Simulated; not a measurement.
Two states of MnCuS₂

```
CELL_PARAMETERS angstrom
0.00000 3.40582 0.00000
3.26529 -1.70291 0.00000
1.75571 0.00000 -6.74025
ATOMIC_POSITIONS crystal
Cu 0.50000 0.00000 0.50000
Mn 0.00000 0.00000 0.00000
S 0.41600 0.83200 0.85700
S 0.58400 0.16800 0.14300
```

Level: LDA; 420 eV; 6×6×3 Γ-centred mesh; fermi-dirac occupations (width 0.1 eV); the program, fixed geometry.

State A: Mn2 down (collinear spin). State B: no moments (no spin polarisation).

Question: Compare the two self-consistent states.

Answer: State A is lower by 43.4 meV an atom at zero smearing; in free energy at this smearing B lies +39.7 meV an atom from A.

```json
{"state": "A", "free energy (meV/atom)": "0.0", "largest moment in a small sphere (μB)": "1.69", "net moment (μB/cell)": "1.99", "gap on mesh (eV)": "metal", "pressure (GPa)": "0.5", "largest force (eV/Å)": "4.70"}
{"state": "B", "free energy (meV/atom)": "39.7", "largest moment in a small sphere (μB)": "0.00", "net moment (μB/cell)": "0.00", "gap on mesh (eV)": "metal", "pressure (GPa)": "-2.5", "largest force (eV/Å)": "4.02"}
```

Origin: a known structure type with other elements, at an estimated volume, so it need not be a known compound. Caveats: semilocal functionals often miss the gap of such magnets; the k mesh is coarse if the cell is a metal; atoms or cell far from equilibrium.

Of two timed runs behind this (inputs of 4 atoms), the shorter took 46 s of wall time and the longer 65 s, on one thread (processor not recorded). The program was a development build.
